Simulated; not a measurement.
The calculation used an electronic-structure code, DFT PBE, scalar-relativistic, plane waves, PAW. Settings: cutoff 420 eV, Γ-centred meshes spaced at most about 0.3 Å⁻¹, and about 0.25 Å⁻¹ or finer for metals (2π included), Gaussian smearing. No spin polarisation in the final relaxations.

Temperature and zero-point effects are left out.

Two relaxed structures of HfB5:

1.

```yaml
crystal:
  lattice:
    - [4.59482, 0.00000, 0.00000]
    - [-2.29741, 3.97923, 0.00000]
    - [0.00000, 0.00000, 2.94378]
  atoms:
    - { symbol: Hf, position: [0.00000, 0.00000, 0.00000] }
    - { symbol: B, position: [0.33333, 0.66667, 0.50000] }
    - { symbol: B, position: [0.66667, 0.33333, 0.50000] }
    - { symbol: B, position: [0.50000, 0.00000, 0.00000] }
    - { symbol: B, position: [0.00000, 0.50000, 0.00000] }
    - { symbol: B, position: [0.50000, 0.50000, 0.00000] }
```

2.

```yaml
crystal:
  lattice:
    - [0.00000, 2.96851, 2.96851]
    - [2.96851, 0.00000, 2.96851]
    - [2.96851, 2.96851, 0.00000]
  atoms:
    - { symbol: Hf, position: [0.00000, 0.00000, 0.00000] }
    - { symbol: B, position: [0.25000, 0.25000, 0.25000] }
    - { symbol: B, position: [0.60872, 0.60872, 0.60872] }
    - { symbol: B, position: [0.17383, 0.60872, 0.60872] }
    - { symbol: B, position: [0.60872, 0.17383, 0.60872] }
    - { symbol: B, position: [0.60872, 0.60872, 0.17383] }
```

Question: Which form is favoured at zero pressure, and by what margin per atom?

Answer: Cell 2 is lower, by 103 meV/atom. Cell 1 has space group P6/mmm (No. 191), 9.0 Å³/atom and no gap on its mesh; cell 2 has space group F-43m (No. 216), 8.7 Å³/atom and no gap. Counting B atoms around Hf (those within 1.25 times the shortest such distance or 1.15 times the sum of covalent radii), cell 1 has Hf 6 and cell 2 has Hf 16. Cell 1 holds B–B bonds in all directions (shortest 1.98 Å); cell 2 holds B–B units of three or more atoms (shortest 1.83 Å). Even the lower one lies +0.80 eV/atom against the reference forms of the elements (uncorrected), so neither is stable at this level. In cell 1, Hf has 6 B at 2.30 Å and 2 Hf at 2.94 Å; around B on a site of symmetry -6m2 lie 6 B at 1.98 Å; B on a site of symmetry mmm has 4 B at 1.98 Å, 4 B at 2.30 Å and 2 Hf at 2.30 Å. In cell 2, Hf is surrounded by 16 B at 2.50–2.57 Å; B on a site of symmetry -43m is surrounded by 12 B at 2.44 Å and 4 Hf at 2.57 Å; B on a site of symmetry 3m has 3 B at 1.83 Å, 6 B at 2.37–2.44 Å and 3 Hf at 2.50 Å. Both come from invented guesses. A third cell relaxed alike, in P-6m2, lies 0.92 eV/atom below the lower of the two.

These runs have no spin–orbit coupling, which can matter for Hf. A magnetic state wasn't ruled out in cells without spin, among them P6/mmm, F-43m. Cells relaxed within their symmetry can be saddle points.

Cost: 3 of the runs behind this (PBE cell relaxation; inputs of 6 atoms) needed 36 to 46 s of wall time each, on one thread of Intel Xeon Platinum 8488C (Sapphire Rapids). Launch command: `dft run input.yaml --threads 1 --pin off --max-ram 2560MiB --backend cpu --events-out ev --progress --plain --runs-dir out`. The hosts were shared, so the times are rough. The program was a development build.
